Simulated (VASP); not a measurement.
**CdTe in VASP: a PBEsol single point**

What does VASP give for CdTe in the zincblende structure, strained and with displaced atoms, the cell held fixed? Runs: PBEsol. The results are then set beside those of the unnamed code for the same cell.

The runs shown are made with VASP 6.6.1. PAW datasets, plane waves. Calculated at 0 K for a non-magnetic cell.

**1. Starting point**

It is triclinic, P1 (No. 1); conventional cell a = 4.568 Å, b = 4.573 Å, c = 4.580 Å, α = 61.8°, β = 89.7°, γ = 60.6°, 35.07 Å³ an atom. Around Cd lie 4 Te at 2.66–3.04 Å; around Te lie 4 Cd at 2.66–3.04 Å.

As a file:

```cif
data_structure
_symmetry_space_group_name_H-M 'P 1'
_symmetry_Int_Tables_number 1
_cell_length_a 4.6976
_cell_length_b 4.5677
_cell_length_c 4.5733
_cell_angle_alpha 60.564
_cell_angle_beta 59.198
_cell_angle_gamma 61.803
_cell_volume 70.13
loop_
_atom_site_label
_atom_site_type_symbol
_atom_site_fract_x
_atom_site_fract_y
_atom_site_fract_z
_atom_site_occupancy
Cd1 Cd 0.02280 0.96340 0.03770 1
Te1 Te 0.24090 0.24770 0.24420 1
```

**2. PBEsol at this geometry**

INCAR

```
ENCUT = 520.000000
SIGMA = 0.020000
EDIFF = 1.00e-07
GGA = PS
PREC = Accurate
IBRION = -1
ISIF = 2
ISMEAR = -1
NBANDS = 16
NELM = 120
NSW = 0
LASPH = .TRUE.
LCHARG = .FALSE.
LWAVE = .FALSE.
LREAL = .FALSE.
```

KPOINTS

```
KPOINTS created by Atomic Simulation Environment
0
Gamma
6 6 6
0 0 0
```

POSCAR

```
Cd Te
 1.0000000000000000
    -0.0701000000000000    3.3858999999999999    3.2555000000000001
     3.2393000000000001   -0.0347000000000000    3.2202000000000002
     3.1776000000000000    3.2888999999999999    0.0270000000000000
 Cd  Te
   1   1
Cartesian
  3.2389388600000002  0.1677600700000000  3.1775839800000001
  1.5614574400000001  1.6102175000000001  1.5884868900000002
```

Potentials: the recommended PBE PAW datasets, 18 valence electrons in the neutral cell.

OSZICAR:

```text
N       E                     dE             d eps       ncg     rms          rms(c)
DAV:   1     0.976146564569E+02    0.97615E+02   -0.80536E+03  3584   0.968E+02
DAV:   2    -0.205610078080E+01   -0.99671E+02   -0.94808E+02  4400   0.234E+02
DAV:   3    -0.557709139481E+01   -0.35210E+01   -0.35161E+01  4296   0.453E+01
DAV:   4    -0.561101182246E+01   -0.33920E-01   -0.33919E-01  5560   0.388E+00
DAV:   5    -0.561108604374E+01   -0.74221E-04   -0.74221E-04  4584   0.173E-01    0.545E+00
DAV:   6    -0.535222252561E+01    0.25886E+00   -0.46587E-01  4320   0.851E+00    0.452E+00
DAV:   7    -0.533221431116E+01    0.20008E-01   -0.11198E-01  4504   0.221E+00    0.182E+00
DAV:   8    -0.533124822985E+01    0.96608E-03   -0.11473E-02  4024   0.122E+00    0.476E-01
DAV:   9    -0.533121572167E+01    0.32508E-04   -0.97686E-04  4472   0.341E-01    0.109E-01
DAV:  10    -0.533124177778E+01   -0.26056E-04   -0.12923E-04  4464   0.116E-01    0.579E-02
DAV:  11    -0.533126713681E+01   -0.25359E-04   -0.54341E-05  4376   0.472E-02    0.413E-02
DAV:  12    -0.533126518892E+01    0.19479E-05   -0.40425E-06  4168   0.142E-02    0.216E-02
DAV:  13    -0.533126499049E+01    0.19843E-06   -0.74550E-07  4760   0.397E-03    0.103E-02
DAV:  14    -0.533126497905E+01    0.11437E-07   -0.30798E-07  4224   0.418E-03
   1 F= -.53312650E+01 E0= -.53312650E+01  d E =-.345954E-07
```

OUTCAR, selected sections:

```text
k-points           NKPTS =    112   k-points in BZ     NKDIM =    112   number of bands    NBANDS=     16

   NELECT =      18.0000    total number of electrons

   dimension x,y,z NGX =    36 NGY =   36 NGZ =   36
   dimension x,y,z NGXF=    72 NGYF=   72 NGZF=   72

  energy-cutoff  :      520.00
  volume of cell :       70.13
      direct lattice vectors                 reciprocal lattice vectors
    -0.070100000  3.385900000  3.255500000    -0.151021374  0.144650695  0.153475845
     3.239300000 -0.034700000  3.220200000     0.151359893 -0.147524063  0.156692383
     3.177600000  3.288900000  0.027000000     0.157072413  0.153579655 -0.156349125

 k-points in reciprocal lattice and weights: KPOINTS created by Atomic Simulation Env
   0.00000000  0.00000000  0.00000000       0.005
   0.16666667  0.00000000 -0.00000000       0.009
   0.33333333  0.00000000 -0.00000000       0.009
   0.50000000  0.00000000  0.00000000       0.005
  -0.00000000  0.16666667  0.00000000       0.009
   0.16666667  0.16666667 -0.00000000       0.009
   0.33333333  0.16666667  0.00000000       0.009
   0.50000000  0.16666667  0.00000000       0.009
[... 104 more k-points ...]

 E-fermi :   2.3517

 k-point     1 :       0.0000    0.0000    0.0000
  band No.  band energies     occupation
      1      -9.1762      2.00000
      2      -6.3921      2.00000
      3      -6.2718      2.00000
      4      -6.1819      2.00000
      5      -6.0454      2.00000
      6      -6.0240      2.00000
      7       1.7255      2.00000
      8       1.8561      2.00000
      9       2.1151      1.99999
     10       2.5883      0.00001
     11       6.2909      0.00000
     12       6.6427      0.00000
     13       6.8384      0.00000
     14       9.1839      0.00000
     15      10.8386      0.00000
     16      11.5026      0.00000

 k-point     2 :       0.1667    0.0000   -0.0000
  band No.  band energies     occupation
      1      -9.0948      2.00000
      2      -6.3764      2.00000
      3      -6.2620      2.00000
      4      -6.1223      2.00000
      5      -6.0469      2.00000
      6      -6.0121      2.00000
      7       0.2910      2.00000
      8       1.5581      2.00000
      9       1.9103      2.00000
     10       3.6283      0.00000
     11       6.3548      0.00000
     12       6.8723      0.00000
     13       7.1581      0.00000
     14      10.1196      0.00000
     15      10.3955      0.00000
     16      10.5979      0.00000

 k-point     3 :       0.3333    0.0000   -0.0000
  band No.  band energies     occupation
      1      -8.9303      2.00000
      2      -6.3462      2.00000
      3      -6.2551      2.00000
      4      -6.0507      2.00000
      5      -6.0204      2.00000
      6      -5.8811      2.00000
      7      -1.3543      2.00000
      8       1.2620      2.00000
      9       1.6484      2.00000
     10       3.7265      0.00000
     11       6.6741      0.00000
     12       7.5643      0.00000
     13       7.9094      0.00000
     14       9.8736      0.00000
     15      10.6691      0.00000
     16      11.1643      0.00000

 k-point     4 :       0.5000    0.0000    0.0000
  band No.  band energies     occupation
      1      -8.8481      2.00000
      2      -6.3320      2.00000
      3      -6.2546      2.00000
      4      -6.0499      2.00000
      5      -6.0046      2.00000
      6      -5.7155      2.00000
      7      -2.0656      2.00000
      8       1.1298      2.00000
      9       1.5329      2.00000
     10       3.6278      0.00000
     11       6.6144      0.00000
     12       7.6061      0.00000
     13       8.6865      0.00000
     14      10.2418      0.00000
     15      11.6603      0.00000
     16      12.3762      0.00000

 k-point     5 :      -0.0000    0.1667    0.0000
  band No.  band energies     occupation
      1      -9.0757      2.00000
      2      -6.3586      2.00000
      3      -6.2010      2.00000
      4      -6.1698      2.00000
      5      -6.0453      2.00000
      6      -6.0254      2.00000
      7       0.0276      2.00000
      8       1.5713      2.00000
      9       1.9373      2.00000
     10       3.7673      0.00000
     11       6.5863      0.00000
     12       6.7015      0.00000
     13       7.2275      0.00000
     14       9.8483      0.00000
     15      10.4471      0.00000
     16      10.5303      0.00000

[... the tables of k-points 6 to 112 left out ...]

  Total        0.2741667     -0.3554404      0.3186052      0.5247219      0.1394521      1.3790215
  in kB        6.2631352     -8.1197727      7.2783007     11.9868831      3.1856793     31.5027247
  external PRESSURE =       1.8072211 kB  Pullay stress =       0.0000000 kB

 POSITION                                       TOTAL-FORCE (eV/Angst)
 -----------------------------------------------------------------------------------
      3.23894      0.16776      3.17758        -0.186393     -1.031235     -0.218990
      1.56146      1.61022      1.58849         0.186393      1.031235      0.218990
 -----------------------------------------------------------------------------------
    total drift:                               -0.000287      0.000083      0.000150

  FREE ENERGIE OF THE ION-ELECTRON SYSTEM (eV)
  ---------------------------------------------------
  free  energy   TOTEN  =        -5.3312649790 eV

  energy  without entropy=       -5.3312649445  energy(sigma->0) =       -5.33126496
```

Gap with PBEsol: 0.47 eV, direct (Γ) among the points of the k mesh. Pressure: 0.18 GPa, and the largest force is 1.071 eV/Å, on atom 1 (Cd).

**3. What came out**

```
 level  gap (eV)  pressure (GPa)  largest force (eV/Å)  unnamed: gap (eV)  unnamed: pressure (GPa)  unnamed: force (eV/Å)
PBEsol     0.47*            0.18                 1.071              0.47                    0.02                 1.048
```

A star marks a gap among the mesh's points alone.

**Reading.** Spin-orbit coupling is left out, though the cell holds Te (Z = 52); in an element this heavy it can shift bands and gaps by tenths of an eV. Forces up to 1.07 eV/Å (PBEsol) show atoms off their equilibrium places at that level. Datasets and cutoffs are each program's own. VASP's cell holds 18 valence electrons and the unnamed code's 36.
